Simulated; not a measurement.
## NbPS, a known structure type with other elements, at an estimated volume

```xyz
6
Lattice="0.0000 0.0000 4.7591 3.4175 0.0000 0.0000 1.7088 6.0858 -2.3795" Properties=species:S:1:pos:R:3 pbc="T T T"
Nb    3.4175    1.4460    2.3795
Nb    1.7088    4.6398    0.0000
P     1.7088    0.0000    1.0518
P     1.7088    0.0000    3.7073
S     3.4175    2.5682    0.0000
S     1.7088    3.5176    2.3795
```

Level: PBE, with U_eff = 2.18 eV on Nb d, V = 0.37 eV between Nb d and S p within 3.157 Å (all-electron-ortho-atomic projectors), collinear spin; 420 eV; 6×6×6 Γ-centred mesh; fermi-dirac occupations (width 0.0937 eV); the program, fixed geometry.

The state carries no moments; the state need not be the lowest.

**Electronic structure.** It is a metal, with about 2.2 states/eV a cell as the mean within 0.25 eV of the Fermi level, mostly Nb d (61 %) and S p (15 %).
**Stress.** The pressure is -0.6 GPa (compression positive), so with the atoms held at these fractions the cell would first shrink; the forces are large, so a full relaxation may end otherwise. The principal stresses -2.6, -0.2, 1.0 GPa differ, so its shape would change too.
**Charges.** Bader charges in e: Nb +1.54, P -0.67, S -0.87. In the mean Nb gives up most and S takes most.
**Forces.** The largest is on P4 (and as large on other atoms): 1.53 eV/Å, components (0.00, 0.00, -1.53). It makes 180° with the line to a nearest neighbour, P3 at 2.10 Å, pointing away from it.

Origin: a known structure type with other elements, at an estimated volume, so it need not be a known compound. Caveats: the input typed no starting moments; the k mesh is coarse if the cell is a metal; atoms or cell far from equilibrium.

Run time: the run behind this (6 atoms in its input) took 2.2 min of wall time on one thread (processor not recorded). The program was a development build.
